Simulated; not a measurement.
**Pressure against volume in ZnCd₂SeS₂**

The cell was found from a proposed guess, not taken from experiment.

Level of theory: DFT PBE, scalar-relativistic, plane waves, PAW. Settings of the last relaxation (6-atom cell): 420 eV, 8×8×8 k points, Gaussian smearing of 0.02 eV, no spin polarisation.

```cif
data_structure
_symmetry_space_group_name_H-M 'Imm2'
_symmetry_Int_Tables_number 44
_cell_length_a 4.1377
_cell_length_b 12.3590
_cell_length_c 5.8882
_cell_angle_alpha 90.000
_cell_angle_beta 90.000
_cell_angle_gamma 90.000
_cell_volume 301.11
loop_
_atom_site_label
_atom_site_type_symbol
_atom_site_symmetry_multiplicity
_atom_site_Wyckoff_symbol
_atom_site_fract_x
_atom_site_fract_y
_atom_site_fract_z
_atom_site_occupancy
Zn1 Zn 2 a 0.00000 0.00000 0.98431 1
Cd1 Cd 4 d 0.00000 0.33177 0.00751 1
Se1 Se 2 b 0.50000 0.00000 0.22248 1
S1 S 4 d 0.50000 0.34068 0.26409 1
```

The cell was set to several volumes, with shape and atoms relaxed at each where symmetry leaves them free. Pressure is positive in compression, and energies count from the lowest row.

| row | V (Å³/atom) | P (GPa) | ΔE (meV/atom) | gap on mesh (eV) |
| --- | --- | --- | --- | --- |
| 1 | 22.081 | 9.33 | 77.9 | 1.36 |
| 2 | 22.834 | ? | ? | ? |
| 3 | 23.587 | 3.89 | 17.2 | 1.19 |
| 4 | 24.340 | 1.78 | 4.1 | 1.11 |
| 5 | 25.093 | 0.00 | 0.0 | 1.03 |
| 6 | 25.845 | -1.51 | 3.6 | 0.95 |
| 7 | 26.598 | -2.79 | 13.8 | 0.87 |
| 8 | 27.602 | -4.18 | 35.8 | 0.77 |

Question: Find B = −V·ΔP/ΔV from rows 4 and 6 and from rows 1 and 3, and from the two its slope B′ and its value B0 at zero pressure.

Answer: Rows 4 and 6 give −(24.340 + 25.845)/2 × (-1.51 − (1.78))/(25.845 − 24.340) = 54.9 GPa at a mean pressure of 0.14 GPa. Rows 1 and 3 give −(22.081 + 23.587)/2 × (3.89 − (9.33))/(23.587 − 22.081) = 82.5 GPa at a mean pressure of 6.61 GPa. So B′ = (82.5 − 54.9)/(6.61 − (0.14)) = 4.27 and B0 = 54.9 − 4.27 × (0.14) = 54.3 GPa. A third-order Birch–Murnaghan fit to all the energies gives B0 = 54.5 GPa and B′ = 4.6.

Question: Estimate the pressure and energy of row 2.

Answer: From row 5, V0 = 25.093 × (1 + (0.00)/54.3) = 25.093 Å³/atom. Murnaghan's form P = (B0/B′)·[(V0/V)^B′ − 1] gives (54.3/4.27) × [(25.093/22.834)^4.27 − 1] = 6.31 GPa; the computed pressure is 6.38 GPa, so the estimate is off by -0.07 GPa. The work of compression from row 3, with the mean of the two pressures, gives ΔE = 17.2 + (6.31 + 3.89)/2 × (23.587 − 22.834)/160.2 × 1000 = 41.2 meV/atom (1 eV/Å³ = 160.2 GPa); the computed value is 41.2 meV/atom.

Question: Fit the gap against pressure through the other rows and estimate it at the computed pressure of row 2.

Answer: Over the 7 rows the mean pressure is 0.9314 GPa and the mean gap is 1.040 eV. The sums of products of deviations are S_xx = 126.8 and S_xy = 5.433, so the slope is 5.433/126.8 = 0.04285 (r = 0.99, rms misfit 0.03 eV). At 6.38 GPa the line gives 1.040 + (0.04285) × (6.38 − 0.9314) = 1.27 eV. The computed value is 1.27 eV, so the line is off by 0.00 eV, no more than the largest miss among the fitted rows (0.05 eV).

Kohn–Sham gaps at this level usually fall short of measured ones. All volumes keep the k mesh of the relaxed cell. A later test with randomly moved atoms came back to the same energy, though modes that don't fit the test's cell weren't probed.

Wall-clock times with 6 atoms in the input, where recorded: PBE cell relaxation (2 runs), 41 s to 2.8 min each; PBE fixed-volume relaxation (7 runs), 1.8 to 3.1 min each. They ran on one thread of Intel Xeon Platinum 8488C (Sapphire Rapids). Launch command: `dft run input.yaml --threads 1 --pin off --max-ram 2560MiB --backend cpu --events-out ev --progress --plain --runs-dir out`. The times give a sense of scale, and aren't a controlled comparison. The hosts were shared with other jobs. The program was a development build.
